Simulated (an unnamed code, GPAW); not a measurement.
## Geometry or basis: what sets the conductance of pentane-1,5-diamine between two Cu chains

Wanted: T(E) of pentane-1,5-diamine between two Cu chains at a relaxed geometry in two programs, beside the unrelaxed structure.

Program: GPAW 26.7.0 and the unnamed code. Level of theory: unnamed-code plane waves; relaxation of the junction with the lead ends held, in the first sound run; inputs show where later runs differ. Results are calculated unless marked as measured.

## 1. The structure

The cell holds 33 atoms: 12 Cu, 2 N, 14 H and 5 C. Cell: a = 12.109 Å, b = 10.466 Å, c = 35.246 Å, α = 90.0°, β = 90.0°, γ = 90.0°. Regions: left lead, 6 atoms (6 Cu); channel, 21 atoms (2 N, 14 H and 5 C); right lead, 6 atoms (6 Cu). Vacuum lies along a and b. The structure is stacked along c, and the current runs across the ab planes.

## 2. Relaxation

Transmission follows bond lengths closely, so the atoms between the held lead ends are relaxed first, from a slightly shaken start that lets symmetry break.

input.yaml reads:

```yaml
crystal:
  lattice:
    - [12.1089440432, 0.0, 0.0]
    - [0.0, 10.466289464, 0.0]
    - [0.0, 0.0, 35.2455756425]
  atoms:
    - { symbol: Cu, position: [0.5, 0.5, 0.0326282088] }
    - { symbol: Cu, position: [0.5, 0.5, 0.0978846263] }
    - { symbol: Cu, position: [0.5, 0.5, 0.1631410438] }
    - { symbol: Cu, position: [0.5, 0.5, 0.2283974613] }
    - { symbol: Cu, position: [0.5009869646, 0.498386754, 0.2941550779] }
    - { symbol: Cu, position: [0.5001043479, 0.4954972566, 0.3597628755] }
    - { symbol: "N", position: [0.462839348, 0.4537810022, 0.4130102428] }
    - { symbol: H, position: [0.4437138833, 0.3543198687, 0.4110989164] }
    - { symbol: H, position: [0.3953984508, 0.4952766841, 0.4192003551] }
    - { symbol: H, position: [0.6249865496, 0.4215460494, 0.431283581] }
    - { symbol: H, position: [0.5704506347, 0.5763759359, 0.4388417062] }
    - { symbol: C, position: [0.5505454585, 0.4727712843, 0.4387063576] }
    - { symbol: H, position: [0.4944649374, 0.3331682416, 0.4777654805] }
    - { symbol: C, position: [0.5123789356, 0.4406782024, 0.4777807409] }
    - { symbol: H, position: [0.438987862, 0.4888385514, 0.4869304199] }
    - { symbol: H, position: [0.6794606926, 0.407364302, 0.5018937074] }
    - { symbol: C, position: [0.6067886917, 0.4582669935, 0.5083336611] }
    - { symbol: H, position: [0.6230354606, 0.5611580215, 0.5090184963] }
    - { symbol: H, position: [0.5432932614, 0.3187558147, 0.5476688711] }
    - { symbol: C, position: [0.5658624857, 0.4206815994, 0.5489999869] }
    - { symbol: H, position: [0.4878654564, 0.4728924395, 0.556793731] }
    - { symbol: H, position: [0.7313180213, 0.3979779065, 0.5695320949] }
    - { symbol: C, position: [0.6546828484, 0.4465752675, 0.5769839496] }
    - { symbol: H, position: [0.6793311948, 0.5481244086, 0.579600748] }
    - { symbol: "N", position: [0.6165326661, 0.4034437859, 0.6163010733] }
    - { symbol: H, position: [0.6007074986, 0.3136038413, 0.614572793] }
    - { symbol: H, position: [0.6819294008, 0.4236668292, 0.6341678128] }
    - { symbol: Cu, position: [0.4971591479, 0.4986038746, 0.6420587723] }
    - { symbol: Cu, position: [0.5004821681, 0.5020314337, 0.7064210432] }
    - { symbol: Cu, position: [0.5, 0.5, 0.7716025387] }
    - { symbol: Cu, position: [0.5, 0.5, 0.8368589562] }
    - { symbol: Cu, position: [0.5, 0.5, 0.9021153737] }
    - { symbol: Cu, position: [0.5, 0.5, 0.9673717912] }
kpoints:
  mp_grid: { grid: [1, 1, 2] }
hamiltonian:
  xc: pbe
scf:
  occupations: { method: fermi_dirac, width: 0.1 }
relax:
  f_tol: 0.03
  max_steps: 80
  constraints: [{ sites: [0, 1, 2, 3, 29, 30, 31, 32] }]
```

Run with:

```bash
dft run input.yaml --threads 4 --pin off --max-ram 8192MiB --backend cpu --events-out ev --progress --plain --runs-dir out
```

Numbers of over 12 decimals in the logs are rounded to 6 here.

Output:

```text
Engine: dft, aarch64-unknown-linux-gnu
Pseudopotentials: kind: paw
Pseudopotential: Cu, paw, valence charge 19, recommended cutoff 420 eV (normal), Cu.paw
Pseudopotential: N, paw, valence charge 5, recommended cutoff 420 eV (normal), N.paw
Pseudopotential: H, paw, valence charge 1, recommended cutoff 420 eV (normal), H.paw
Pseudopotential: C, paw, valence charge 4, recommended cutoff 420 eV (normal), C.paw
Functional definition: PBE
  parameter kappa = 0.804
  parameter beta = 0.066725
  exchange = pbe_x(kappa = kappa, mu = beta*pi^2/3)
  correlation = pbe_c(beta = beta)
Crystal: 33 atoms, lattice volume = 4466.873 Å³
Basis set: ecut = 420 eV, 87339 PW (Γ), exchange–correlation on 162×144×480 points (8 copies of the dense FFT grid, shifted against one another)
Bands: 169, of which v1, the nominal top of the filled ones, is band 136 counted from 1 (135 counted from 0)
Symmetry: 1 space group operations
Space group: P1 (ITA 1), of the structure as read, at distance tolerance 1.6e-4 Å
k-points: 2
Non-local potential: Cu, projectors of the file, l = 0: 3, l = 1: 2, l = 2: 3, l = 3: 1
Non-local potential: N, projectors of the file, l = 0: 2, l = 1: 2, l = 2: 1
Non-local potential: H, projectors of the file, l = 0: 2, l = 1: 1
Non-local potential: C, projectors of the file, l = 0: 2, l = 1: 2, l = 2: 1
PAW form: soft (Blöchl's): semilocal exchange-correlation on the pseudo side does not see the compensation charge
PAW one-centre angular grid: Cu, 590 points (default); XC on 64 Gauss nodes
PAW one-centre angular grid: N, 110 points (default); XC on 64 Gauss nodes
PAW one-centre angular grid: H, 110 points (default); XC on 64 Gauss nodes
PAW one-centre angular grid: C, 110 points (default); XC on 64 Gauss nodes
Initial density: superposition of atomic densities (neutral atoms: chi_scale 0, normalization atom), corrected by the library's trained network
Initial wavefunctions: pseudopotential atomic-orbital guess
Functional: x = pbe(κ = 0.804, μ = 0.219515), c = pbe(β = 0.066725)
SCF iter   1: F=—  HF=-81727.236394 eV  |F-HF|=—  |Δ(HF+E_count)|=         —  Δρ=4.70e-3  dr2=5.33e0  ethr=1.77e-3  ⟨swp⟩=8.5  Hψ=1604  notcnv=0  defer=21
preconditioner: auto → LDOS  [insulator: Δε(μ)=0.377 eV  Ē_g=6.382 eV  σ=0.100 eV  W_gap=0.71  n_scr=380 (ndim 8)  ℏωp=7.3 eV  f_vac=0.836  D(μ)=7.38/eV (n_scr^D=8)  ε∞_Penn≈2.3  β→1.0]
SCF iter   2: F=—  HF=-81726.773882 eV  |F-HF|=—  |Δ(HF+E_count)|=   4.63e-1  Δρ=7.65e-3  dr2=2.34e0  ethr=1.77e-3  ⟨swp⟩=3.0  Hψ=594  notcnv=0  defer=42
SCF iter   3: F=—  HF=-81726.744205 eV  |F-HF|=—  |Δ(HF+E_count)|=   2.97e-2  Δρ=5.13e-3  dr2=7.12e-1  ethr=8.60e-4  ⟨swp⟩=4.0  Hψ=707  notcnv=0  defer=25
SCF iter   4: F=—  HF=-81726.647478 eV  |F-HF|=—  |Δ(HF+E_count)|=   9.67e-2  Δρ=5.55e-4  dr2=2.16e-2  ethr=2.62e-4  ⟨swp⟩=3.0  Hψ=553  notcnv=0  defer=33
SCF iter   5: F=—  HF=-81726.661676 eV  |F-HF|=—  |Δ(HF+E_count)|=   1.42e-2  Δρ=5.75e-4  dr2=1.40e-2  ethr=7.94e-6  ⟨swp⟩=2.0  Hψ=483  notcnv=0  defer=33
SCF iter   6: F=—  HF=-81726.664634 eV  |F-HF|=—  |Δ(HF+E_count)|=   2.96e-3  Δρ=2.11e-4  dr2=2.66e-3  ethr=5.14e-6  ⟨swp⟩=2.0  Hψ=350  notcnv=0  defer=33
SCF iter   7: F=—  HF=-81726.666480 eV  |F-HF|=—  |Δ(HF+E_count)|=   1.85e-3  Δρ=1.44e-4  dr2=1.03e-3  ethr=9.78e-7  ⟨swp⟩=2.0  Hψ=469  notcnv=0  defer=33
SCF iter   8: F=—  HF=-81726.667247 eV  |F-HF|=—  |Δ(HF+E_count)|=   7.67e-4  Δρ=6.74e-5  dr2=1.97e-4  ethr=3.79e-7  ⟨swp⟩=2.0  Hψ=429  notcnv=0  defer=33
SCF iter   9: F=—  HF=-81726.667417 eV  |F-HF|=—  |Δ(HF+E_count)|=   1.70e-4  Δρ=3.44e-5  dr2=4.91e-5  ethr=7.23e-8  ⟨swp⟩=2.0  Hψ=451  notcnv=0  defer=33
SCF iter  10: F=-81726.667559 eV  HF=-81726.667483 eV  |F-HF|=7.62e-5  |Δ(HF+E_count)|=   6.63e-5  Δρ=1.84e-5  dr2=1.51e-5  ethr=8.27e-9  ⟨swp⟩=4.0  Hψ=1038  notcnv=0
SCF 1 converged in 10 iterations: F = -81726.667559 eV  dr2 = 1.51e-5
  greatest PAW one-centre occupation: 1.000 electrons in one spin orbital (limit 2), on the Cu atom at site 27 (counted from 0), in its partial waves of l = 0
relax step   1: F+E_penalty+E_count = -81726.66755920 eV  Δ(F+E_penalty+E_count) = +0.000e0 eV  max|allowed force component| = 3.934e0 eV/Å  Δτ_max = 0.0000 Å  (10 SCF iters, dr2 threshold 2.25e-5 eV, accepted)
Initial density: handed on by an earlier stage of this run
Initial wavefunctions: those handed on with the density
iter 1 solved again at ethr=1.94e-4 eV; its pass at ethr=3.10e-3 eV (dr2=5.29e-1 eV) is discarded
SCF iter   1: F=—  HF=-81727.479964 eV  |F-HF|=—  |Δ(HF+E_count)|=         —  Δρ=5.14e-3  dr2=5.30e-1  ethr=1.94e-4  ⟨swp⟩=1.0  Hψ=1500  notcnv=0  defer=32
preconditioner: auto → LDOS  [insulator: Δε(μ)=0.282 eV  Ē_g=6.104 eV  σ=0.100 eV  W_gap=0.53  n_scr=380 (ndim 8)  ℏωp=7.3 eV  f_vac=0.842  D(μ)=11.86/eV (n_scr^D=22)  ε∞_Penn≈2.4  β→1.0]
SCF iter   2: F=—  HF=-81727.459249 eV  |F-HF|=—  |Δ(HF+E_count)|=   2.07e-2  Δρ=2.56e-3  dr2=2.55e-1  ethr=1.94e-4  ⟨swp⟩=3.0  Hψ=616  notcnv=0  defer=32
SCF iter   3: F=—  HF=-81727.412225 eV  |F-HF|=—  |Δ(HF+E_count)|=   4.70e-2  Δρ=2.40e-3  dr2=1.64e-1  ethr=9.39e-5  ⟨swp⟩=3.0  Hψ=703  notcnv=0  defer=33
SCF iter   4: F=—  HF=-81727.385011 eV  |F-HF|=—  |Δ(HF+E_count)|=   2.72e-2  Δρ=3.83e-4  dr2=6.11e-3  ethr=6.04e-5  ⟨swp⟩=2.0  Hψ=586  notcnv=0  defer=33
SCF iter   5: F=—  HF=-81727.384012 eV  |F-HF|=—  |Δ(HF+E_count)|=   9.99e-4  Δρ=1.30e-4  dr2=5.07e-4  ethr=2.25e-6  ⟨swp⟩=2.0  Hψ=420  notcnv=0  defer=33
SCF iter   6: F=—  HF=-81727.384139 eV  |F-HF|=—  |Δ(HF+E_count)|=   1.27e-4  Δρ=6.13e-5  dr2=1.13e-4  ethr=1.86e-7  ⟨swp⟩=3.0  Hψ=485  notcnv=0  defer=33
SCF iter   7: F=-81727.384205 eV  HF=-81727.384165 eV  |F-HF|=3.98e-5  |Δ(HF+E_count)|=   2.60e-5  Δρ=1.92e-5  dr2=1.67e-5  ethr=3.68e-8  ⟨swp⟩=2.0  Hψ=1121  notcnv=0
SCF 2 converged in 7 iterations: F = -81727.384205 eV  dr2 = 1.67e-5
relax step   2: F+E_penalty+E_count = -81727.38420501 eV  Δ(F+E_penalty+E_count) = -7.166e-1 eV  max|allowed force component| = 1.297e0 eV/Å  Δτ_max = 0.1280 Å  (7 SCF iters, dr2 threshold 1.00e-4 eV, accepted)
SCF iter   1: F=—  HF=-81727.633676 eV  |F-HF|=—  |Δ(HF+E_count)|=         —  Δρ=4.58e-3  dr2=4.21e-1  ethr=1.88e-3  ⟨swp⟩=6.0  Hψ=1178  notcnv=0  defer=16
preconditioner: auto → LDOS  [metal: Δε(μ)=0.262 eV  Ē_g=6.107 eV  σ=0.100 eV  W_gap=0.49  n_scr=380 (ndim 8)  ℏωp=7.3 eV  f_vac=0.842  D(μ)=12.58/eV (n_scr^D=28)  β→1.0]
SCF iter   2: F=—  HF=-81727.629347 eV  |F-HF|=—  |Δ(HF+E_count)|=   4.33e-3  Δρ=2.99e-3  dr2=3.03e-1  ethr=1.55e-4  ⟨swp⟩=3.0  Hψ=772  notcnv=0  defer=32
[...]
relax step  31: F+E_penalty+E_count = -81728.35397702 eV  Δ(F+E_penalty+E_count) = -5.209e-3 eV  max|allowed force component| = 4.340e-2 eV/Å  Δτ_max = 0.1153 Å  (9 SCF iters, dr2 threshold 2.76e-6 eV, accepted)
relax step  32: F+E_penalty+E_count = -81728.35635018 eV  Δ(F+E_penalty+E_count) = -2.373e-3 eV  max|allowed force component| = 5.248e-2 eV/Å  Δτ_max = 0.1342 Å  (12 SCF iters, accepted)
relax step  33: F+E_penalty+E_count = -81728.35713040 eV  Δ(F+E_penalty+E_count) = -7.802e-4 eV  max|allowed force component| = 6.200e-2 eV/Å  Δτ_max = 0.1061 Å  (10 SCF iters, accepted)
relax step  34: F+E_penalty+E_count = -81728.35760776 eV  Δ(F+E_penalty+E_count) = -4.774e-4 eV  max|allowed force component| = 3.571e-2 eV/Å  Δτ_max = 0.0270 Å  (6 SCF iters, dr2 threshold 3.84e-6 eV, accepted)
relax step  35: F+E_penalty+E_count = -81728.35819233 eV  Δ(F+E_penalty+E_count) = -5.846e-4 eV  max|allowed force component| = 1.237e-2 eV/Å  Δτ_max = 0.0582 Å  (9 SCF iters, accepted)
relax step  36: F+E_penalty+E_count = -81728.35844961 eV  Δ(F+E_penalty+E_count) = -2.573e-4 eV  max|allowed force component| = 1.637e-2 eV/Å  Δτ_max = 0.0718 Å  (10 SCF iters, accepted)
relax step  37: F+E_penalty+E_count = -81728.35859988 eV  Δ(F+E_penalty+E_count) = -1.503e-4 eV  max|allowed force component| = 1.109e-2 eV/Å  Δτ_max = 0.0535 Å  (9 SCF iters, accepted)
SCF iter   1: F=—  HF=-81728.363467 eV  |F-HF|=—  |Δ(HF+E_count)|=         —  Δρ=1.03e-3  dr2=2.18e-2  ethr=8.19e-5  ⟨swp⟩=5.5  Hψ=840  notcnv=0  defer=16
SCF iter   2: F=—  HF=-81728.362396 eV  |F-HF|=—  |Δ(HF+E_count)|=   1.07e-3  Δρ=3.71e-4  dr2=1.13e-2  ethr=8.03e-6  ⟨swp⟩=3.0  Hψ=624  notcnv=0  defer=20
SCF iter   3: F=—  HF=-81728.358578 eV  |F-HF|=—  |Δ(HF+E_count)|=   3.82e-3  Δρ=1.96e-4  dr2=1.24e-3  ethr=4.15e-6  ⟨swp⟩=3.0  Hψ=510  notcnv=0  defer=20
SCF iter   4: F=—  HF=-81728.358499 eV  |F-HF|=—  |Δ(HF+E_count)|=   7.92e-5  Δρ=2.00e-4  dr2=1.10e-3  ethr=4.57e-7  ⟨swp⟩=2.0  Hψ=592  notcnv=0  defer=20
SCF iter   5: F=—  HF=-81728.358309 eV  |F-HF|=—  |Δ(HF+E_count)|=   1.90e-4  Δρ=6.61e-5  dr2=1.22e-4  ethr=4.04e-7  ⟨swp⟩=2.0  Hψ=494  notcnv=0  defer=20
SCF iter   6: F=—  HF=-81728.358292 eV  |F-HF|=—  |Δ(HF+E_count)|=   1.66e-5  Δρ=1.56e-5  dr2=7.00e-6  ethr=4.50e-8  ⟨swp⟩=2.0  Hψ=510  notcnv=0  defer=20
SCF iter   7: F=—  HF=-81728.358745 eV  |F-HF|=—  |Δ(HF+E_count)|=   4.53e-4  Δρ=3.66e-6  dr2=4.53e-7  ethr=2.57e-9  ⟨swp⟩=2.0  Hψ=610  notcnv=0  defer=18
SCF iter   8: F=-81728.358746 eV  HF=-81728.358745 eV  |F-HF|=8.67e-8  |Δ(HF+E_count)|=   2.71e-7  Δρ=1.49e-6  dr2=8.47e-8  ethr=3.68e-11  ⟨swp⟩=5.0  Hψ=1167  notcnv=0
SCF 38 converged in 8 iterations: F = -81728.358746 eV  dr2 = 8.47e-8
relax step  38: F+E_penalty+E_count = -81728.35874555 eV  Δ(F+E_penalty+E_count) = -1.457e-4 eV  max|allowed force component| = 8.506e-3 eV/Å  Δτ_max = 0.0417 Å  (8 SCF iters, accepted)
SCF converged after 8 iterations
Free energy (F): -81728.358746 eV
Harris-Foulkes:  -81728.358745 eV  (|F-HF|=8.67e-8)
Internal energy: -81728.019184 eV  (E = F + TS)
E sigma→0 (E₀):  -81728.188965 eV
Entropy (-TS):   -0.339562 eV (-10.290 meV/atom)
Fermi energy:    -3.034867 eV
--- Per-component energies (eV) ---
  E_band       = -9043.455898
  E_kinetic    = 4514.431671
  E_local      = -142108.523928  (includes V_loc(G=0)·N_el)
  E_nonlocal   = 5045.556978
  E_hartree    = 65578.151066
  E_xc         = -1519.966822
  E_vxc        = -1941.695956  (∫ρ·V_xc dr)
  E_paw        = -20824.516755  (= ΣΔE_a)
  E_vpaw       = -5709.516369  (= ΣTr[D̂ρ^β])
  E_aug_tail   = -0.015497  (compensation charges beyond the density's cutoff)
  E_ewald      = 7586.864104
  E_smearing   = -0.339562  (= −TS)
  E_closure    = 0.000000  (closes the sum)
  Σ components = -81728.358746   (vs F -81728.358746, Δ=0.00e0)
--- Forces (eV/Å), atoms counted from 1 ---
  atom   1  Cu    -0.00325451    -0.00337531     0.07132156
  atom   2  Cu    -0.01013518    -0.00867946    -0.10477405
  atom   3  Cu     0.05743671     0.05633029     0.18531317
  atom   4  Cu    -0.03694299    -0.04145988     0.11624192
  atom   5  Cu    -0.00589299    -0.00428852    -0.00850582
  atom   6  Cu    -0.00046673    -0.00068037     0.00068352
  atom   7  N     -0.00158753    -0.00092842    -0.00741150
  atom   8  H     -0.00009054     0.00109106     0.00093245
  atom   9  H     -0.00008747    -0.00031138     0.00094589
  atom  10  H     -0.00173182     0.00056760     0.00080259
  atom  11  H     -0.00025042    -0.00194786     0.00046009
  atom  12  C      0.00147145     0.00059687     0.00478161
  atom  13  H     -0.00014387     0.00245334    -0.00046488
  atom  14  C     -0.00186975    -0.00006748    -0.00577132
  atom  15  H      0.00156551     0.00009261     0.00005944
  atom  16  H     -0.00073532     0.00025945    -0.00002396
  atom  17  C      0.00199919     0.00078413     0.00276108
  atom  18  H     -0.00020921    -0.00090789     0.00017845
  atom  19  H      0.00028521     0.00123219     0.00008201
  atom  20  C     -0.00174500     0.00234046    -0.00040294
  atom  21  H      0.00022138    -0.00034224    -0.00071149
  atom  22  H      0.00027309     0.00045730    -0.00001893
  atom  23  C      0.00138984    -0.00275201    -0.00004696
  atom  24  H     -0.00018220    -0.00059796     0.00007836
  atom  25  N     -0.00306928    -0.00295109    -0.00089422
  atom  26  H      0.00489345    -0.00203064     0.00068263
  atom  27  H     -0.00003302     0.00547439    -0.00012713
  atom  28  Cu     0.00002164     0.00129165     0.00245860
  atom  29  Cu    -0.00459734    -0.00178911     0.00146873
  atom  30  Cu    -0.04129011    -0.04252591    -0.10827653
  atom  31  Cu     0.05922995     0.05490791    -0.18551480
  atom  32  Cu    -0.01077212    -0.00890436     0.10501690
  atom  33  Cu    -0.00351731    -0.00337376    -0.07133924
  max |Σ_I F_I| component: 1.83e-4 eV/Å
--- Relaxed structure (38 steps of the walk, 38 accepted, 0 SCFs on fresh bases) ---
  F+E_penalty+E_count = -81728.35874555 eV   max|allowed force component| = 8.506e-3 eV/Å
  atoms:
    - { symbol: Cu, position: [0.500000, 0.500000, 0.0326282088] }
    - { symbol: Cu, position: [0.500000, 0.500000, 0.097885] }
    - { symbol: Cu, position: [0.500000, 0.500000, 0.1631410438] }
    - { symbol: Cu, position: [0.500000, 0.500000, 0.2283974613] }
    - { symbol: Cu, position: [0.580264, 0.589744, 0.282227] }
    - { symbol: Cu, position: [0.525680, 0.520794, 0.340583] }
    - { symbol: N, position: [0.477387, 0.458484, 0.391835] }
    - { symbol: H, position: [0.492101, 0.361950, 0.391748] }
    - { symbol: H, position: [0.393040, 0.467727, 0.392049] }
    - { symbol: H, position: [0.613535, 0.503337, 0.426148] }
    - { symbol: H, position: [0.507171, 0.618320, 0.426263] }
    - { symbol: C, position: [0.523442, 0.515110, 0.427286] }
    - { symbol: H, position: [0.492623, 0.353012, 0.463835] }
    - { symbol: C, position: [0.476558, 0.456778, 0.463813] }
    - { symbol: H, position: [0.385954, 0.467977, 0.463832] }
    - { symbol: H, position: [0.614610, 0.504315, 0.500323] }
    - { symbol: C, position: [0.524122, 0.515909, 0.500208] }
    - { symbol: H, position: [0.508642, 0.619715, 0.500119] }
    - { symbol: H, position: [0.491292, 0.353483, 0.536638] }
    - { symbol: C, position: [0.475811, 0.457366, 0.536577] }
    - { symbol: H, position: [0.385278, 0.469254, 0.536429] }
    - { symbol: H, position: [0.612623, 0.502801, 0.574405] }
    - { symbol: C, position: [0.522652, 0.515553, 0.573124] }
    - { symbol: H, position: [0.507211, 0.618940, 0.574045] }
    - { symbol: N, position: [0.475668, 0.459754, 0.608555] }
    - { symbol: H, position: [0.391487, 0.470925, 0.608348] }
    - { symbol: H, position: [0.488731, 0.362888, 0.608574] }
    - { symbol: Cu, position: [0.525645, 0.520510, 0.659752] }
    - { symbol: Cu, position: [0.582797, 0.587604, 0.718001] }
    - { symbol: Cu, position: [0.500000, 0.500000, 0.7716025387] }
    - { symbol: Cu, position: [0.500000, 0.500000, 0.836859] }
    - { symbol: Cu, position: [0.500000, 0.500000, 0.902115] }
    - { symbol: Cu, position: [0.500000, 0.500000, 0.967372] }
```

Run time: 33 min. Hardware: 4 threads of Arm Neoverse N1, shared host; peak memory 6.8 GiB; 2.2 h of CPU time.

The steps of the relaxation (22 of 38):

```
step  energy less that of the first step (eV)  largest force component (eV/Å)
   1                                   0.0000                          3.9339
   3                                  -0.8857                          0.6176
   5                                  -1.1337                          0.4130
   6                                  -1.2589                          0.4419
   8                                  -1.3998                          0.1656
  10                                  -1.4628                          0.0485
  12                                  -1.4933                          0.1721
  13                                  -1.4996                          0.1733
  15                                  -1.5087                          0.0759
  17                                  -1.5132                          0.1648
  19                                  -1.5195                          0.1550
  20                                  -1.5250                          0.2886
  22                                  -1.5396                          0.5137
  24                                  -1.6000                          0.4164
  26                                  -1.6375                          0.3729
  27                                  -1.6605                          0.0828
  29                                  -1.6768                          0.1794
  31                                  -1.6864                          0.0434
  33                                  -1.6896                          0.0620
  34                                  -1.6900                          0.0357
  36                                  -1.6909                          0.0164
  38                                  -1.6912                          0.0085
```

The atoms that moved most (Å):

```
atom      dx      dy      dz  length
 H26  -2.533   1.647  -0.219   3.029
 H27  -2.339  -0.636  -0.902   2.587
 H24  -2.084   0.741  -0.196   2.221
 N25  -1.706   0.589  -0.273   1.825
 H22  -1.437   1.097   0.172   1.816
 C23  -1.599   0.722  -0.136   1.759
 H18  -1.385   0.613  -0.314   1.547
 H21  -1.242  -0.038  -0.718   1.435
```

This step gave:

| Quantity | Value |
| --- | --- |
| free energy | -81728.3587 eV |
| smearing term TS | 0.3396 eV |
| symmetry operations | 1 |

The relaxation lowered the energy of the cell by 1.69 eV.

(Continued in part 2 of 4.)

[Logs are printed without paths, hosts, clocks, repeated set-up lines and the standing remarks that a program may print on its own settings, such as how far it seeks lower states.]

[Hosts, paths, dates, database ids (printed as entryN), source tags and the programs' standing remarks are cut or masked in the printed files.]
